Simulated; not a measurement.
Computed with an electronic-structure code, DFT PBE, scalar-relativistic, plane waves, PAW. Several structures of Tl2Cu2GeTe from a search were relaxed, and the powder pattern of one of them was computed from 10° to 70° in 2θ (λ = 1.5406 Å).

Cu Kα1 powder pattern (kinematic, no thermal factors).
2θ (°) (relative intensity): 11.25 (36), 19.95 (2), 22.60 (54), 22.96 (31), 28.36 (37), 30.33 (17), 30.60 (82), 34.19 (22), 36.57 (100), 40.54 (66), 42.21 (7), 45.00 (32), 46.15 (4), 46.91 (32), 47.10 (9), 50.75 (3), 51.46 (8), 54.05 (25), 55.06 (24), 58.67 (7), 58.68 (22), 59.96 (3), 62.62 (2), 63.09 (6), 63.70 (13), 63.86 (2), 66.43 (12), 66.44 (7), 66.88 (2), 67.48 (2), 67.63 (18), 69.70 (12)

Question: Which structure gives it?
A. Space group P-6m2 (No. 187), hexagonal, a = 4.274 Å, c = 9.811 Å. Tl is surrounded by 3 Cu at 3.26 Å, 3 Ge at 3.26 Å, 3 Cu at 3.72 Å and 3 Te at 3.72 Å; around Cu on its first site lie 3 Te at 2.47 Å, 6 Tl at 3.72 Å and 6 Cu at 4.27 Å; around Ge lie 3 Cu at 2.47 Å and 6 Tl at 3.26 Å; Te has 3 Cu at 2.47 Å and 6 Tl at 3.72 Å; 1 more site not described.
B. Space group P4mm (No. 99), tetragonal, a = 4.446 Å, c = 7.861 Å. Tl has 4 Tl at 3.14 Å, 2 Ge at 3.17 Å, 1 Cu at 3.34 Å and 2 Te at 3.82 Å; Cu is surrounded by 2 Ge at 2.47 Å, 2 Te at 2.64 Å, 4 Cu at 3.14 Å and 1 Tl at 3.34 Å; Ge is surrounded by 4 Cu at 2.47 Å and 4 Tl at 3.17 Å; around Te lie 4 Cu at 2.64 Å and 4 Tl at 3.82 Å.
C. Space group P-3m1 (No. 164), trigonal, a = 4.310 Å, c = 9.801 Å. Tl has 1 Cu at 2.77 Å and 3 Te at 3.17 Å; Cu has 3 Ge at 2.49 Å, 3 Cu at 2.51 Å and 1 Tl at 2.77 Å; Ge has 6 Cu at 2.49 Å; Te is surrounded by 6 Tl at 3.17 Å.

Answer: B. Its strongest line, at 2θ = 36.57°, has d = λ/(2 sin θ) = 2.455 Å and is the (1 1 2) reflection of the conventional P4mm cell with a = 4.446 Å, c = 7.861 Å. The others have their strongest lines at 25.5° (P-3m1); 30.2° (P-6m2). In energy it lies 117 meV/atom above the lowest of those shown.

These are computed cells and needn't be stable.

Run times: 3 of the runs behind this (PBE cell relaxation; inputs of 6 atoms) took 67 s to 1.7 min of wall time each, on one thread of AMD EPYC 9R45 (Zen 5). Launch command: `dft run input.yaml --threads 1 --pin off --max-ram 2560MiB --backend cpu --events-out ev --progress --plain --runs-dir out`. The hosts were shared, and the program was a development build.
